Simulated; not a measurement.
Level of theory: DFT PBE, scalar-relativistic, plane waves, PAW. Settings: cutoff 420 eV, Γ-centred meshes spaced at most about 0.3 Å⁻¹, and about 0.25 Å⁻¹ or finer for metals (2π included), Gaussian smearing. Spin is collinear in cells that carry moments; the others ran without spin or lost their moments.

Each guess is relaxed in cell and atoms at zero pressure, on a coarse mesh first where it starts far from rest and then on a converged one. The steps can't lower the symmetry of the start, but it can rise. Energies are static (0 K, no zero-point motion).

Two unrelaxed guesses for InWSe3:

A.

Space group P6_3/mmc (No. 194). a = 6.840 Å, b = 6.840 Å, c = 5.729 Å, α = 90.00°, β = 90.00°, γ = 120.00°
```csv
atom,site,symmetry,x,y,z
In,2d,-6m2,0.3333,0.6667,0.7500
W,2a,-3m.,0.0000,0.0000,0.0000
Se,6h,mm2,0.1545,0.8455,0.2500
```

B.

Space group R-3m:H (No. 166). a = 5.529 Å, b = 5.529 Å, c = 17.545 Å, α = 90.00°, β = 90.00°, γ = 120.00°
| atom | site | symmetry | x | y | z |
| --- | --- | --- | --- | --- | --- |
| In | 3a | -3m | 0.0000 | 0.0000 | 0.0000 |
| W | 3b | -3m | 0.3333 | 0.6667 | 0.1667 |
| Se | 9d | .2/m | 0.8333 | 0.6667 | 0.1667 |

Question: Do they relax into the same structure? If not, which is lower?

Answer: No. A ends lower, by 1.03 eV/atom. A: P6_3/mmc at 23.2 Å³/atom → P6_3/mmc (hexagonal perovskite (2H) type) at 25.5 Å³/atom; B: R-3m at 31.0 Å³/atom → R-3m at 31.5 Å³/atom. Counting Se atoms around In and W (those within 1.25 times the shortest such distance or 1.15 times the sum of covalent radii, 1.27 where that leaves under three; the shortest distance is added where it exceeds 1.18 times the sum of covalent radii), the end of A has In 12 from 3.5 Å, W 6 and the end of B has In 6 from 3.3 Å, W 6. End of A. Conventional cell: a = 7.167 Å, c = 5.726 Å. In is surrounded by 12 Se at 3.50–3.58 Å; W has 6 Se at 2.56 Å and 2 W at 2.86 Å; Se has 2 W at 2.56 Å, 8 Se at 3.49–3.68 Å and 4 In at 3.50–3.58 Å. End of B. Conventional cell: a = 5.648 Å, c = 17.098 Å. In has 6 Se at 3.28 Å; Se has 2 W at 2.82 Å, 4 Se at 2.82 Å and 2 In at 3.28 Å; W is surrounded by 6 Se at 2.82 Å.

Ends held by symmetry can be saddle points. These runs have no spin–orbit coupling, which can matter for W. The magnetic state reached may not be the lowest. Some structure types and database cells were kept out of the candidates from the start, so a known form may be missing.
